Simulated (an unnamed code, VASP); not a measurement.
# BaF2: VASP beside the unnamed code

INCAR

```
ALGO = Normal
EDIFF = 1E-6
ENCUT = 520
GGA = PE
ISIF = 2
ISMEAR = -1
LASPH = True
LCHARG = False
LREAL = False
LWAVE = False
NBANDS = 19
NELM = 100
PREC = Accurate
SIGMA = 0.02
```

File KPOINTS:

```
k-points
0
Gamma
  8 8 8
```

POSCAR

```
BaF2
1.0
   -0.1915072416      3.0605147188      3.0605147188
    3.0605147188     -0.1915072416      3.0605147188
    3.0605147188      3.0605147188     -0.1915072416
Ba F
1 2
Direct
    0.0000000000      0.0000000000      0.0000000000
    0.2566478354      0.2566478354      0.2566478354
    0.7433521646      0.7433521646      0.7433521646
```

Input for the unnamed code:

```yaml
crystal:
  lattice:
    - [-0.1915072416, 3.0605147188, 3.0605147188]
    - [3.0605147188, -0.1915072416, 3.0605147188]
    - [3.0605147188, 3.0605147188, -0.1915072416]
  atoms:
    - { symbol: Ba, position: [0.0, 0.0, 0.0] }
    - { symbol: F, position: [0.2566478354, 0.2566478354, 0.2566478354] }
    - { symbol: F, position: [0.7433521646, 0.7433521646, 0.7433521646] }
kpoints:
  mp_grid: { grid: [8, 8, 8] }
  band_path:
    path:
      - [0.0, 0.0, 0.0]
      - [0.5, 0.0, 0.5]
      - [0.625, 0.25, 0.625]
      - [0.375, 0.375, 0.75]
      - [0.5, 0.5, 0.5]
      - [0.5, 0.25, 0.75]
      - [0.225, 0.225, 0.45]
    npoints: 1
hamiltonian:
  xc: pbe
scf:
  occupations: { method: fermi_dirac, width: 0.02 }
  n_extra_bands: 4
output:
  forces: true
  stress: true
  eigenvalues: true
```

Change from the starting cell: epitaxial_111 strain +5.0%.

Alike in both runs: task single point; functional PBE; k mesh 8 × 8 × 8; occupations fermi-dirac, width 0.02 eV; no spin polarisation.

|  | VASP | unnamed code |
| --- | --- | --- |
| version | VASP 6.6.1 | unnamed code |
| potentials or method | VASP PAW PBE potentials, release 64 (Ba_sv, F) | plane waves, PAW |
| plane-wave cutoff (eV) | 520 | 420 |
| valence electrons in the cell | 24 | 24 |

```tsv
	VASP	unnamed code	unnamed code less VASP
gap on the k mesh at the Fermi level (eV)	6.52	6.58	+0.062
pressure (GPa)	-0.5	-1.3	-0.86
largest component of the traceless stress (GPa)	1.44	1.26	-0.182
rms of the force components (eV/Å)	0.018	0.006	-0.0114
```

Atom by atom the forces differ by 0.024 eV/Å (rms over components).

Caveats: spin-orbit coupling is left out, which moves the levels of the heavy elements. A k mesh can miss the band edges.
